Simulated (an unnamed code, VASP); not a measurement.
Two plane-wave programs on SiHC

```
CELL_PARAMETERS angstrom
3.02239 -1.57902 -0.00085
3.02239 1.57902 -0.00085
-1.24396 0.00000 5.31870
ATOMIC_POSITIONS crystal
Si 0.05907 0.05907 0.12558
Si 0.71831 0.71831 0.67965
H 0.35838 0.35838 0.43943
H 0.96993 0.96993 0.74732
C 0.70722 0.70722 0.02579
C 0.18710 0.18710 0.48223
```

Change from the starting cell: the structure that the rattled cell fell into.

Alike in both runs: functional PBE; k mesh 10 × 10 × 6; occupations gaussian, width 0.02 eV; no spin polarisation.

The unnamed code relaxed the structure, and its values are those at the end. VASP's run is a single point on that final structure, the one shown.

|  | VASP | unnamed code |
| --- | --- | --- |
| version | VASP 6.6.1 | unnamed code |
| potentials or method | VASP PAW PBE potentials, release 64 (Si, H, C) | scalar-relativistic, plane waves, PAW |
| plane-wave cutoff (eV) | 520 | 420 |
| valence electrons in the cell | 18 | 18 |

|  | VASP | unnamed code | unnamed code less VASP |
| --- | --- | --- | --- |
| gap on the k mesh at the Fermi level (eV) | 2.21 | 2.22 | +0.004 |
| least direct gap on the mesh (eV) | 3.25 | 3.25 | +0.004 |
| pressure (GPa) | -0.1 | 0.0 | +0.06 |
| rms of the force components (eV/Å) | 0.014 | 0.002 | -0.0120 |

The functional is the same, so the differences come from potentials, cutoffs and numerics.

A k mesh can miss the band edges.

Time and hardware:

- unnamed code: 53 s of wall time on 1 thread of an Intel Xeon at 2.7 GHz, started by `dft run input.yaml --threads 1 --pin off --max-ram 2560MiB --backend cpu --events-out ev --progress --plain --runs-dir out`.

Each run was timed once on a shared host, so it is rough. The unnamed code's time covers its whole relaxation, of 3 steps. The unnamed code was a development build. These times show the scale of the cost.
